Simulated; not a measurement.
The system is BeTe.

```
CELL_PARAMETERS angstrom
0.00000 2.68031 2.68031
2.68031 0.00000 2.68031
2.68031 2.68031 0.00000
ATOMIC_POSITIONS crystal
Be 0.50000 0.50000 0.50000
Te 0.00000 0.00000 0.00000
```

The cell was built by a generator and needn't be a form met in nature.

| Item | Value |
| --- | --- |
| Program | unnamed code |
| Task | single point |
| Functional | PBE |
| Potentials or basis | built-in PAW |
| Cutoff | 420 eV (not typed: the program's choice for these potentials) |
| k mesh | 9 × 9 × 9 |
| Occupations | fermi-dirac, width 0.05 eV |
| Spin | no spin polarisation |

On this cell: pressure -0.1 GPa; largest force zero by symmetry; band gap on the k mesh none (metal or under the smearing width).

The same run follows on a disturbed copy (atoms moved at random, drawn with an rms of 0.05 Å):

```
CELL_PARAMETERS angstrom
0.00000 2.68031 2.68031
2.68031 0.00000 2.68031
2.68031 2.68031 0.00000
ATOMIC_POSITIONS crystal
Be 0.49474 0.49301 0.49218
Te 0.00466 0.00394 0.00198
```

**Question.** What changes?

**Answer.** The energy (extrapolated to zero smearing) moves by -1.3 meV/atom; pressure 0.1 GPa; largest force 0.054 eV/Å; band gap on the k mesh none (metal or under the smearing width).

Forces on the atoms (eV/Å):
```
Be  -0.031 -0.030 -0.032
Te   0.031  0.030  0.032
```

The energy falls, though the first cell shows no forces: that form is unstable against this distortion, unless noise or another electronic state is at work.

Timing: of two timed runs behind this (PBE single point; inputs of 2 atoms), the shorter needed 0.9 s of wall time and the longer 13 s, on one thread of Intel Xeon at 2.3 GHz. Launch command: `dft run input.yaml --threads 1 --pin off --max-ram 3584MiB --backend cpu --events-out ev --progress --plain --runs-dir out`. The hosts were shared, and the program was a development build.
